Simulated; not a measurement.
Structure: a free-standing chair-type functionalised monolayer of GeF, at its r2SCAN minimum. In-plane lattice: a = 4.171 Å, b = 4.171 Å, γ = 120.0°; thickness between the outer nuclei 4.09 Å. Around Ge lie 1 F at 1.74 Å and 3 Ge at 2.48 Å; around F lie 1 Ge at 1.74 Å.

3 runs of the program on this cell differ in the functional (and in the settings that go with it). Levels are in eV from each run's valence top; v1 is the last filled band, c1 the first empty one.

Run A, mean stress +1.2 N/m (compression positive):

| point | v2 | v1 | c1 | c2 |
| --- | --- | --- | --- | --- |
| Γ | 0.00 | 0.00 | 0.15 | 2.02 |
| M | -3.47 | -1.12 | 1.61 | 3.77 |
| K | -3.66 | -2.18 | 4.57 | 4.57 |

Run B, mean stress +0.1 N/m (compression positive):

| point | v2 | v1 | c1 | c2 |
| --- | --- | --- | --- | --- |
| Γ | 0.00 | 0.00 | 0.38 | 2.48 |
| M | -3.67 | -1.20 | 1.84 | 4.23 |
| K | -3.87 | -2.31 | 5.03 | 5.03 |

Run C, mean stress -0.4 N/m (compression positive):

| point | v2 | v1 | c1 | c2 |
| --- | --- | --- | --- | --- |
| Γ | 0.00 | 0.00 | 0.01 | 1.86 |
| M | -3.50 | -1.12 | 1.50 | 3.64 |
| K | -3.69 | -2.19 | 4.45 | 4.45 |

Problem. Match the runs to LDA, PBE, r2SCAN.

Solution. A is PBE, B is r2SCAN, C is LDA. In order of the gap: LDA 0.01, PBE 0.15, r2SCAN 0.38 eV. The stress vanishes for r2SCAN, which relaxed the cell.

The calculation is spin-unpolarised, and the structure need not be a phase that has been made.

The runs are scalar-relativistic, without spin-orbit coupling.

Gaps or overlaps of about a tenth of an eV are at the limit of these meshes: between the points read a gap can be smaller or closed.

For some runs the program warns that the potential is rough where the density is thin, which bears on empty states near the vacuum.

Wall times with 4 atoms in the input: LDA single point, 13 s; PBE band structure, 22 s; r2SCAN single point, 34 s; r2SCAN relaxation, 2.2 min; PBE relaxation, 2.3 min. They ran on 4 threads of Intel Xeon at 2.5 GHz (Skylake/Cascade Lake). Launch command: `dft run input.yaml --threads 4 --pin off --max-ram 5529MiB --backend cpu --events-out ev --progress --plain --runs-dir out`. This isn't a like-for-like benchmark. The hosts were shared with other jobs. The program was a development build.
